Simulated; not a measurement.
input.yaml

```yaml
crystal:
  lattice:
    - [0.0, 2.4637555833, 2.4637555833]
    - [2.4637555833, 0.0, 2.4637555833]
    - [2.4637555833, 2.4637555833, 0.0]
  atoms:
    - { symbol: Bi, position: [0.0, 0.0, 0.0] }
hamiltonian:
  xc: revpbe
  pseudopotentials:
    kind: paw
    paw:
      Bi: "pseudopotentials/Bi.paw"
basis:
  ecutwfc: 420
  fft_grid_basis: typed
kpoints:
  mp_grid: { grid: [18, 18, 18], shift: [0, 0, 0] }
magnetization:
  spin_polarized: false
scf:
  occupations: { method: fermi_dirac, width: 0.1 }
output:
  stress: true
```

Terminal output

```
Engine: dft, aarch64-unknown-linux-gnu
Pseudopotentials: kind: paw
Pseudopotential: Bi, paw, valence charge 15, recommended cutoff 420 eV (normal) 
Functional definition: revPBE
  parameter kappa = 1.245
  parameter beta = 0.06672455060314922
  exchange = pbe_x(kappa = kappa, mu = beta*pi^2/3)
  correlation = pbe_c(beta = beta)
Crystal: 1 atoms, lattice volume = 29.910 Å³
Basis set: ecut = 420 eV, 561 PW (Γ)
Bands: 12, of which v1, the nominal top of the filled ones, is band 8 counted from 1 (7 counted from 0)
Symmetry: 48 space group operations
Space group: Fm-3m (ITA 225), of the structure as read, at distance tolerance 3.1e-5 Å
k-points: 195 of 5832
Non-local potential: Bi, projectors of the file, l = 0: 2, l = 1: 2, l = 2: 2, l = 3: 2
PAW form: soft (Blöchl's): semilocal exchange-correlation on the pseudo side does not see the compensation charge
PAW frozen core: Bi, regenerated for the run's functional, and the local potential with it (the file was generated under x = pbe(κ = 0.804, μ = 0.2195149727645171), c = pbe(β = 0.06672455060314922))
PAW one-centre angular grid: Bi, 590 points (default); XC on 64 Gauss nodes
Initial density: superposition of atomic densities (neutral atoms: chi_scale 0, normalization atom), corrected by the library's trained network
Initial wavefunctions: pseudopotential atomic-orbital guess
Functional: x = revpbe(κ = 1.245, μ = 0.2195149727645171), c = pbe(β = 0.06672455060314922)
SCF iter   1: F=—  HF=-12407.422466 eV  |F-HF|=—  |Δ(HF+E_count)|=         —  Δρ=1.95e-3  dr2=7.01e-4  ethr=1.77e-3  ⟨swp⟩=5.1  Hψ=13381  notcnv=0
SCF iter   2: F=—  HF=-12407.421824 eV  |F-HF|=—  |Δ(HF+E_count)|=   6.42e-4  Δρ=7.65e-4  dr2=1.05e-4  ethr=4.68e-6  ⟨swp⟩=2.1  Hψ=5238  notcnv=0
SCF iter   3: F=—  HF=-12407.421863 eV  |F-HF|=—  |Δ(HF+E_count)|=   3.93e-5  Δρ=2.53e-4  dr2=1.20e-5  ethr=6.97e-7  ⟨swp⟩=2.0  Hψ=2879  notcnv=0
SCF iter   4: F=—  HF=-12407.421880 eV  |F-HF|=—  |Δ(HF+E_count)|=   1.71e-5  Δρ=2.39e-5  dr2=8.15e-8  ethr=7.97e-8  ⟨swp⟩=2.5  Hψ=3627  notcnv=0
iter 5 did not close the SCF: its close was put off for the readings that it lacked (scf_convergence_deferred on its scf_iter line)
SCF iter   5: F=-12407.421880 eV  HF=-12407.421880 eV  |F-HF|=9.21e-9  |Δ(HF+E_count)|=   5.04e-8  Δρ=8.13e-6  dr2=1.11e-8  ethr=5.43e-10  ⟨swp⟩=2.4  Hψ=3331  notcnv=0
SCF iter   6: F=-12407.421880 eV  HF=-12407.421880 eV  |F-HF|=2.15e-10  |Δ(HF+E_count)|=   5.14e-9  Δρ=1.07e-6  dr2=2.07e-10  ethr=7.41e-11  ⟨swp⟩=2.6  Hψ=8098  notcnv=0
SCF 1 converged in 6 iterations: F = -12407.421880 eV  dr2 = 2.07e-10
SCF converged after 6 iterations
Free energy (F): -12407.421880 eV
Harris-Foulkes:  -12407.421880 eV  (|F-HF|=2.15e-10)
Internal energy: -12407.398042 eV  (E = F + TS)
E sigma→0 (E₀):  -12407.409961 eV
Entropy (-TS):   -0.023838 eV (-23.838 meV/atom)
Fermi energy:    12.605891 eV
--- Per-component energies (eV) ---
  E_band       = -72.175314
  E_kinetic    = 302.464180
  E_local      = -1368.985828  (includes V_loc(G=0)·N_el)
  E_nonlocal   = 560.031070
  E_hartree    = 432.310492
  E_xc         = -151.889967
  E_vxc        = -144.733116  (∫ρ·V_xc dr)
  E_paw        = -10674.057236  (= ΣΔE_a)
  E_vpaw       = -285.572714  (= ΣTr[D̂ρ^β])
  E_aug_tail   = -0.000419  (compensation charges beyond the density's cutoff)
  E_ewald      = -1507.311389
  E_core_change = 0.041055  (= ΣΔE_core)
  E_smearing   = -0.023838  (= −TS)
  E_closure    = 0.000000  (closes the sum)
  Σ components = -12407.421880   (vs F -12407.421880, Δ=0.00e0)
--- Stress (GPa, compression-positive) ---
        4.631931       0.000000       0.000000
        0.000000       4.631931      -0.000000
       -0.000000       0.000000       4.631931
  P = ⅓ Tr σ = 4.6319 GPa (46.319 kbar)
```

Cost: the revPBE equation of state behind this took 1.9 s (wall time) on 2 threads (processor not recorded). The program was a development build.
